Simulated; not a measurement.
All numbers below come from DFT PBE, scalar-relativistic, plane waves, PAW. Settings: cutoff 420 eV, Γ-centred meshes spaced at most about 0.3 Å⁻¹, and about 0.25 Å⁻¹ or finer for metals (2π included), Gaussian smearing. No spin polarisation.

Each guess is relaxed in cell and atoms at zero pressure, on a coarse mesh first where it starts far from rest and then on a converged one. The steps can't lower the symmetry of the start, but it can rise. Energies are static (0 K, no zero-point motion).

Two unrelaxed guesses for TaTlH₄:

Guess 1.

```
Ta Tl H
1.0
     0.00000    3.41540    3.41540
     3.41540    0.00000    3.41540
     3.41540    3.41540    0.00000
Ta Tl H
1 1 4
Direct
  0.75000 0.75000 0.75000
  0.00000 0.00000 0.00000
  0.87139 0.37620 0.37620
  0.37620 0.37620 0.37620
  0.37620 0.87139 0.37620
  0.37620 0.37620 0.87139
```

Guess 2.

```
Ta Tl H
1.0
     4.20577    0.00000    0.00000
     0.00000    4.20577    0.00000
     0.00000    0.00000    5.94786
Ta Tl H
1 1 4
Direct
  0.50000 0.50000 0.50000
  0.00000 0.00000 0.00000
  0.50000 0.00000 0.25000
  0.00000 0.50000 0.75000
  0.50000 0.00000 0.75000
  0.00000 0.50000 0.25000
```

Question: Where do they end, and which end is lower?

Answer: Guess 2 ends lower, by 1.17 eV/atom. Guess 1: F-43m at 13.3 Å³/atom → F-43m at 10.4 Å³/atom; Guess 2: P4/mmm at 17.5 Å³/atom → P4/mmm at 11.3 Å³/atom. Counting H atoms around Ta and Tl (those within 1.25 times the shortest such distance or 1.15 times the sum of covalent radii; the shortest distance is added where it is long for a bond), the end of guess 1 has Ta 12, Tl 12 from 2.7 Å and the end of guess 2 has Ta 8, Tl 8 from 2.8 Å. End of guess 1. Conventional cell: a = 6.292 Å. Ta has 12 H at 2.58 Å and 4 Tl at 2.72 Å; around Tl lie 12 H at 2.66 Å and 4 Ta at 2.72 Å; H has 3 H at 1.87 Å, 3 Ta at 2.58 Å, 3 H at 2.58 Å and 3 Tl at 2.66 Å. End of guess 2. Conventional cell: a = 3.099 Å, c = 7.041 Å. Ta has 8 H at 1.94 Å and 4 Ta at 3.10 Å; Tl is surrounded by 8 H at 2.82 Å and 4 Tl at 3.10 Å; around H lie 2 Ta at 1.94 Å, 4 H at 2.19 Å, 1 H at 2.33 Å and 2 Tl at 2.82 Å.

Ends held by symmetry can be saddle points. Even the lowest of the cells shown lies +0.09 eV/atom against the elements. Weakly bound directions are ill-defined at this level, which has no dispersion term (P4/mmm), and this can change margins and order among such cells. These runs have no spin–orbit coupling, which can matter for Ta and Tl. With hydrogen, zero-point motion can shift such differences by 10 meV/atom or more. Some types were kept out of the candidates beforehand, so the set may lack a known form.
